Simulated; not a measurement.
## ThSb in the rocksalt structure

Method: r²SCAN, scalar-relativistic; no spin polarisation; PAW, 500 eV, 10×10×10 k-mesh, Gaussian smearing of 0.05 eV; PAW files: the program's generated set soft_2.

```xyz
2
Lattice="0.0000 3.1875 3.1875 3.1875 0.0000 3.1875 3.1875 3.1875 0.0000" Properties=species:S:1:pos:R:3 pbc="T T T"
Th    3.1875    3.1875    3.1875
Sb    0.0000    0.0000    0.0000
```

The start was a prototype's sites filled with these elements; the Crystallography Open Database holds the compound in this structure.

The cell has space group Fm-3m (read at 0.01 Å). In it the stress is 0.00, 0.00, 0.00, 0.00, 0.00, 0.00 GPa and the largest force component 0.000 eV/Å. Each change below starts from this cell, without further relaxation. Stress is in GPa, positive in compression, in the order xx, yy, zz, yz, xz, xy; energies are counted from the cell above and are free energies with the smearing's entropy, which match forces and stress in a metal.

Question: One atom was moved along a Cartesian axis, and these forces appeared. Which atom, and about how far?
```
atom  Fx (eV/Å)      Fy     Fz
 Th1      0.000   0.871  0.000
 Sb2      0.000  -0.871  0.000
```

Answer: Atom 2 (Sb) is moved by 0.12 Å along y; the energy changes by 51.6 meV per cell. Moving the other atom the opposite way is the same thing.

Question: What stress follows from an engineering strain of -2 % in xz, atoms carried along?

Answer: 0.01, -0.02, 0.01, 0.00, 0.26, 0.00 GPa; the energy changes by 1.1 meV per cell.
The change of the stress over the strain gives a clamped-atom stiffness of about 13.1 GPa for this component.
In a harmonic crystal the energy would rise by V(½Cε² − σ₀ε), with σ₀ the stress of the unstrained cell, = 1.1 meV, close to the run's value; the rest is anharmonic or numerical.

Question: All atoms and the cell are disturbed at random:
```xyz
2
Lattice="-0.0179 3.2279 3.2115 3.1679 0.0113 3.1824 3.1784 3.2093 0.0008" Properties=species:S:1:pos:R:3 pbc="T T T"
Th    3.1428    3.2872    3.1683
Sb    0.0215   -0.0630    0.0290
```
Give the energy change, the stress and the forces.

Answer: 72.8 meV per cell; stress 0.16, -0.31, -0.53, 0.06, 0.06, 0.15 GPa.
| atom | Fx (eV/Å) | Fy | Fz |
| --- | --- | --- | --- |
| Th1 | 0.306 | -0.824 | 0.387 |
| Sb2 | -0.306 | 0.824 | -0.387 |

Spin–orbit coupling, which matters for such heavy elements, is left out. The cell is a metal with an odd number of electrons, and spin polarisation wasn't tried.

Cost: 4 timed runs behind this (r2SCAN single point; inputs of 2 atoms) needed 7 to 32 s of wall time each, on 2 threads (processor not recorded). Launch command: `dft run input.yaml --threads 2 --pin off --max-ram 2662MiB --backend cpu --events-out ev --progress --plain --runs-dir out`. The program was a development build.
